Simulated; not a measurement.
**A trial form of ZnTe3P2Pt**

The calculation used an electronic-structure code, DFT PBE, scalar-relativistic, plane waves, PAW. Cutoff 420 eV, Gaussian smearing, Γ-centred meshes. Cell and atoms relax first on a coarse mesh, the cell is then made exact in the group found at 0.06 to 0.08 Å, and last on a converged mesh; the steps can't lower the symmetry of their start. No spin polarisation.

The guess for ZnTe3P2Pt was made by a generator: random cell by space group and Wyckoff sites (R-3m, No. 166). The dimensions are guesses.

```
Zn Te P Pt
1.0
     3.49518    2.01794    4.89330
    -3.49518    2.01794    4.89330
     0.00000   -4.03588    4.89330
Zn Te P Pt
1 3 2 1
Cartesian
  0.0000 0.0000 0.0000
  0.0000 2.0179 4.8933
  -1.7476 -1.0090 4.8933
  1.7476 -1.0090 4.8933
  0.0000 0.0000 10.3287
  0.0000 0.0000 4.3512
  0.0000 0.0000 7.3399
```

The zero of energy is the elements' standard structures at the same level; no fitted shifts are applied. The references include black phosphorus.

**Question.** Where does the relaxation end?

**Answer.** The symmetry stays R-3m (No. 166). The volume per atom shrinks by 13.7 %, from 29.6 to 25.5 Å³. The shortest distance goes from 2.09 Å (Te–P) to 2.22 Å (Zn–P). The ratio c/a of the conventional cell changes by a factor of 0.73. Conventional cell: a = 7.406 Å, c = 11.280 Å. Around Zn lie 2 P at 2.22 Å; Te is surrounded by 2 P at 2.63 Å and 2 Pt at 2.85 Å; P has 1 Zn at 2.22 Å, 3 Te at 2.63 Å and 1 Pt at 3.42 Å; Pt is surrounded by 6 Te at 2.85 Å and 2 P at 3.42 Å.

```
CELL_PARAMETERS angstrom
3.70324 2.13806 3.76010
-3.70324 2.13806 3.76010
0.00000 -4.27613 3.76010
ATOMIC_POSITIONS crystal
Zn 0.00000 0.00000 0.00000
Te 0.50000 0.50000 0.00000
Te 0.00000 0.50000 0.50000
Te 0.50000 0.00000 0.50000
P 0.80293 0.80293 0.80293
P 0.19707 0.19707 0.19707
Pt 0.50000 0.50000 0.50000
```

**Question.** How does it come out in energy, and is it a metal?

**Answer.**

| Quantity | Value |
| --- | --- |
| Formation energy | +0.22 eV/atom |
| Gap on the 6×6×6 mesh of the 7-atom cell | 0 eV (a metal) |

The separate elements lie lower, so it is unstable against them.

The last run used Gaussian smearing of 0.10 eV. These runs have no spin–orbit coupling, which can matter for Pt and Te. The reference forms of P and Te are held partly by dispersion forces, which this level lacks. Symmetry constrained the relaxation, so the result can be a saddle point. Another cell of the same search, in P4/mmm, lies 175 meV/atom lower, so this cell isn't the stable form at this level.

Run times: 3 of the runs behind this (PBE cell relaxation; inputs of 7 atoms) needed 2.5 to 5.1 min of wall time each, on one thread of Intel Xeon at 2.5 GHz (Skylake/Cascade Lake). Launch command: `dft run input.yaml --threads 1 --pin off --max-ram 2560MiB --backend cpu --events-out ev --progress --plain --runs-dir out`. The hosts were shared with other jobs. The program was a development build.
